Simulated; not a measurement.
Two states of CuF₂

```
Cu F
1.0
     3.79629    0.00000    0.00000
     0.00000    4.63325    0.00000
     0.00000    0.00000    2.89343
Cu F
2 4
Direct
  0.00000 0.00000 0.00000
  0.50000 0.50000 0.50000
  0.20000 0.37800 0.00000
  0.80000 0.62200 0.00000
  0.70000 0.12200 0.50000
  0.30000 0.87800 0.50000
```

Single point with PBE, with U_eff = 5.18 eV on Cu d (all-electron-ortho-atomic projectors). Cutoff 420 eV, PAW datasets, 5×4×6 (shifted by 0, 0.5, 0.5 steps) k mesh, gaussian filling (width 0.0766 eV).

State A: Cu1 up, Cu2 up (collinear spin). State B: Cu1 down, Cu2 up (collinear spin).

Which state is lower, and how do they differ?

State B is lower by 3.9 meV an atom at zero smearing.

```csv
state,free energy (meV/atom),largest moment in a small sphere (μB),net moment (μB/cell),gap on mesh (eV),pressure (GPa),largest force (eV/Å)
A,3.9,0.79,2.00,1.25,59.8,3.88
B,0.0,0.77,0.00,1.88,59.6,3.90
```

Origin: a known structure type with other elements, at an estimated volume, so it need not be a known compound. Caveats: atoms or cell far from equilibrium; the mesh misses a band edge that the path finds; an odd or shifted mesh can miss the band edges, so this level's true gap may be smaller.

Time and hardware: of two timed runs behind this (inputs of 6 atoms), the shorter needed 45 s of wall time and the longer 66 s, on one thread (processor not recorded). The program was a development build.
